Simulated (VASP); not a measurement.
**Input and output of a VASP PBE single-point calculation on AlAs (strained zincblende)**

INCAR

```
IBRION = -1
ENCUT = 520
GGA = PE
LREAL = .FALSE.
LWAVE = .FALSE.
PREC = Accurate
NELM = 120
LCHARG = .FALSE.
ISIF = 2
ISMEAR = -1
SIGMA = 0.02
EDIFF = 1E-7
LASPH = .TRUE.
NSW = 0
NBANDS = 11
```

KPOINTS

```
KPOINTS created by Atomic Simulation Environment
0
Gamma
8 8 8
0 0 0
```

KPOINTS_OPT

```
special points
7
Reciprocal
0.0000000000 0.0000000000 0.0000000000 1
-0.5000000000 -0.5000000000 0.0000000000 1
-0.3750000000 -0.3750000000 0.2500000000 1
-0.3750000000 0.0000000000 0.3750000000 1
0.0000000000 0.0000000000 0.5000000000 1
-0.5000000000 -0.2500000000 0.2500000000 1
0.0000000000 0.5000000000 0.5000000000 1
```

POSCAR

```
Al As
 1.0000000000000000
     0.0283892464000000    2.8389246378999999    2.8389246378999999
     2.8389246378999999    0.0283892464000000    2.8389246378999999
     2.8389246378999999    2.8389246378999999    0.0283892464000000
 Al  As
   1   1
Cartesian
  0.0041395093027424  0.0041395093027424  0.0041395093027424
  1.4224201212472576  1.4224201212472576  1.4224201212472574
```

VASP ran with the recommended PBE PAW datasets (8 valence electrons in the cell).

Command

```
mpirun -np 1 vasp_std
```

From OUTCAR

```
k-points           NKPTS =     65   k-points in BZ     NKDIM =     65   number of bands    NBANDS=     11

   NELECT =       8.0000    total number of electrons

   dimension x,y,z NGX =    30 NGY =   30 NGZ =   30
   dimension x,y,z NGXF=    60 NGYF=   60 NGZF=   60

  energy-cutoff  :      520.00
  volume of cell :       45.07
      direct lattice vectors                 reciprocal lattice vectors
     0.028389246  2.838924638  2.838924638    -0.178787132  0.177016962  0.177016962
     2.838924638  0.028389246  2.838924638     0.177016962 -0.178787132  0.177016962
     2.838924638  2.838924638  0.028389246     0.177016962  0.177016962 -0.178787132

 k-points in reciprocal lattice and weights: KPOINTS created by Atomic Simulation Env
   0.00000000  0.00000000  0.00000000       0.002
   0.12500000  0.00000000 -0.00000000       0.012
   0.25000000  0.00000000 -0.00000000       0.012
   0.37500000  0.00000000 -0.00000000       0.012
   0.50000000  0.00000000 -0.00000000       0.006
   0.12500000  0.12500000  0.00000000       0.012
   0.25000000  0.12500000  0.00000000       0.023
   0.37500000  0.12500000  0.00000000       0.023
   ...

 E-fermi :   4.3659

 k-point     1 :       0.0000    0.0000    0.0000
  band No.  band energies     occupation
      1      -7.9573      2.00000
      2       3.8558      2.00000
      3       3.9853      2.00000
      4       3.9853      2.00000
      5       6.0400      0.00000
      6       8.1380      0.00000
      7       8.2973      0.00000
      8       8.2973      0.00000
      9      12.8479      0.00000
     10      12.9663      0.00000
     11      12.9663      0.00000

 k-point     2 :       0.1250    0.0000   -0.0000
  band No.  band energies     occupation
      1      -7.8017      2.00000
      2       2.5443      2.00000
      3       3.7109      2.00000
      4       3.8160      2.00000
      5       6.7427      0.00000
      6       8.4416      0.00000
      7       8.5808      0.00000
      8       8.7121      0.00000
      9      12.3219      0.00000
     10      12.3773      0.00000
     11      13.5766      0.00000

 k-point     3 :       0.2500    0.0000   -0.0000
  band No.  band energies     occupation
      1      -7.3693      2.00000
      2       0.5703      2.00000
      3       3.3958      2.00000
      4       3.4831      2.00000
      5       6.5464      0.00000
      6       8.7965      0.00000
      7       8.9018      0.00000
      8      10.4601      0.00000
      9      12.1751      0.00000
     10      12.3256      0.00000
     11      13.3416      0.00000

 k-point     4 :       0.3750    0.0000   -0.0000
  band No.  band energies     occupation
      1      -6.8078      2.00000
      2      -0.9985      2.00000
      3       3.1463      2.00000
      4       3.2177      2.00000
      5       6.1953      0.00000
      6       8.6840      0.00000
      7       8.7625      0.00000
      8      11.6599      0.00000
      9      13.4045      0.00000
     10      13.6871      0.00000
     11      13.7925      0.00000

 k-point     5 :       0.5000    0.0000   -0.0000
  band No.  band energies     occupation
      1      -6.5063      2.00000
      2      -1.6454      2.00000
      3       3.0560      2.00000
      4       3.1212      2.00000
      5       6.0633      0.00000
      6       8.5635      0.00000
      7       8.6398      0.00000
      8      11.6748      0.00000
      9      15.1166      0.00000
     10      15.5069      0.00000
     11      15.6782      0.00000

 k-point     6 :       0.1250    0.1250    0.0000
  band No.  band energies     occupation
      1      -7.7513      2.00000
      2       2.5641      2.00000
      3       3.3935      2.00000
      4       3.4881      2.00000
      5       7.4221      0.00000
      6       7.6213      0.00000
      7       9.0190      0.00000
      8       9.1008      0.00000
      9      11.3262      0.00000
     10      13.2412      0.00000
     11      13.9494      0.00000

 k-point     7 :       0.2500    0.1250    0.0000
  band No.  band energies     occupation
      1      -7.4104      2.00000
      2       1.0790      2.00000
      3       2.9927      2.00000
      4       3.1146      2.00000
      5       7.2584      0.00000
      6       8.1834      0.00000
      7       9.5909      0.00000
      8       9.6603      0.00000
      9      11.5135      0.00000
     10      13.2646      0.00000
     11      14.6382      0.00000

 k-point     8 :       0.3750    0.1250    0.0000
  band No.  band energies     occupation
      1      -6.8784      2.00000
      2      -0.5037      2.00000
      3       2.6046      2.00000
      4       2.7841      2.00000
      5       6.9711      0.00000
      6       8.5283      0.00000
      7       9.5889      0.00000
      8      10.2641      0.00000
      9      13.0927      0.00000
     10      14.2081      0.00000
     11      14.4980      0.00000

 k-point     9 :       0.5000    0.1250    0.0000
  band No.  band energies     occupation
      1      -6.4472      2.00000
      2      -1.4552      2.00000
      3       2.2265      2.00000
      4       2.7958      2.00000
      5       6.8304      0.00000
      6       8.4128      0.00000
      7       9.2383      0.00000
      8      11.8786      0.00000
      9      13.4420      0.00000
     10      15.2883      0.00000
     11      15.6751      0.00000

 k-point    10 :      -0.3750    0.1250   -0.0000
  band No.  band energies     occupation
      1      -6.5484      2.00000
      2      -1.2460      2.00000
      3       2.0931      2.00000
      4       3.0342      2.00000
      5       6.9341      0.00000
      6       8.5461      0.00000
      7       9.0451      0.00000
      8      11.8807      0.00000
      9      13.0589      0.00000
     10      13.8980      0.00000
     11      15.5731      0.00000

 k-point    11 :      -0.2500    0.1250    0.0000
  band No.  band energies     occupation
      1      -7.0620      2.00000
      2      -0.0257      2.00000
      3       2.2770      2.00000
      4       3.4123      2.00000
      5       7.2323      0.00000
      6       8.8292      0.00000
      7       8.9617      0.00000
      8      10.3974      0.00000
      9      11.5129      0.00000
     10      13.8341      0.00000
     11      14.9695      0.00000

 k-point    12 :      -0.1250    0.1250    0.0000
  band No.  band energies     occupation
      1      -7.5507      2.00000
      2       1.5138      2.00000
      3       2.8929      2.00000
      4       3.7399      2.00000
      5       7.3410      0.00000
      6       8.3933      0.00000
      7       8.6053      0.00000
      8       9.7578      0.00000
      9      11.3826      0.00000
     10      12.7141      0.00000
     11      14.6567      0.00000

 k-point    13 :       0.2500    0.2500    0.0000
  band No.  band energies     occupation
      1      -7.1735      2.00000
      2       0.7267      2.00000
      3       2.5355      2.00000
      4       2.6451      2.00000
      5       6.5231      0.00000
      6       7.7316      0.00000
      7      10.7538      0.00000
      8      10.8262      0.00000
      9      11.4489      0.00000
     10      14.0655      0.00000
     11      16.2425      0.00000

 k-point    14 :       0.3750    0.2500   -0.0000
  band No.  band energies     occupation
      1      -6.7266      2.00000
      2      -0.2894      2.00000
      3       1.9974      2.00000
      4       2.2627      2.00000
      5       6.4210      0.00000
      6       7.7755      0.00000
      7      10.6195      0.00000
      8      11.2339      0.00000
      9      13.6121      0.00000
     10      14.9781      0.00000
     11      16.3817      0.00000

 k-point    15 :       0.5000    0.2500    0.0000
  band No.  band energies     occupation
      1      -6.2808      2.00000
      2      -1.1091      2.00000
      3       1.2020      2.00000
      4       2.2644      2.00000
      5       6.4435      0.00000
      6       9.2170      0.00000
      7      10.3454      0.00000
      8      10.8868      0.00000
      9      14.2707      0.00000
     10      15.4068      0.00000
     11      16.8547      0.00000

 k-point    16 :      -0.3750    0.2500    0.0000
  band No.  band energies     occupation
      1      -6.2100      2.00000
      2      -1.1947      2.00000
      3       0.7787      2.00000
      4       2.5377      2.00000
      5       6.7393      0.00000
      6       9.8144      0.00000
      7      10.4480      0.00000
      8      11.5783      0.00000
      9      12.5463      0.00000
     10      13.0314      0.00000
     11      16.6390      0.00000

 ...

  Total        0.9161868      0.9161868      0.9161868     -0.1566787     -0.1566787     -0.1566787
  in kB       32.5661604     32.5661604     32.5661604     -5.5691978     -5.5691978     -5.5691978
  external PRESSURE =      32.5661604 kB  Pullay stress =       0.0000000 kB

 POSITION                                       TOTAL-FORCE (eV/Angst)
 -----------------------------------------------------------------------------------
      0.00414      0.00414      0.00414         0.006052      0.006052      0.006052
      1.42242      1.42242      1.42242        -0.006052     -0.006052     -0.006052
 -----------------------------------------------------------------------------------
    total drift:                               -0.000046     -0.000046     -0.000046

  FREE ENERGIE OF THE ION-ELECTRON SYSTEM (eV)
  ---------------------------------------------------
  free  energy   TOTEN  =        -9.3659440409 eV

  energy  without entropy=       -9.3659440408  energy(sigma->0) =       -9.36594404
```

* gap between bands v and c: 1.37 eV
* least direct gap: 2.05 eV
* pressure: 3.3 GPa

Band v is the last that the valence electrons fill when counted band by band, and c is the next.

The run took about 32 s on one core of a shared host (Intel Xeon Platinum 8488C) and held 0.2 GiB at most.
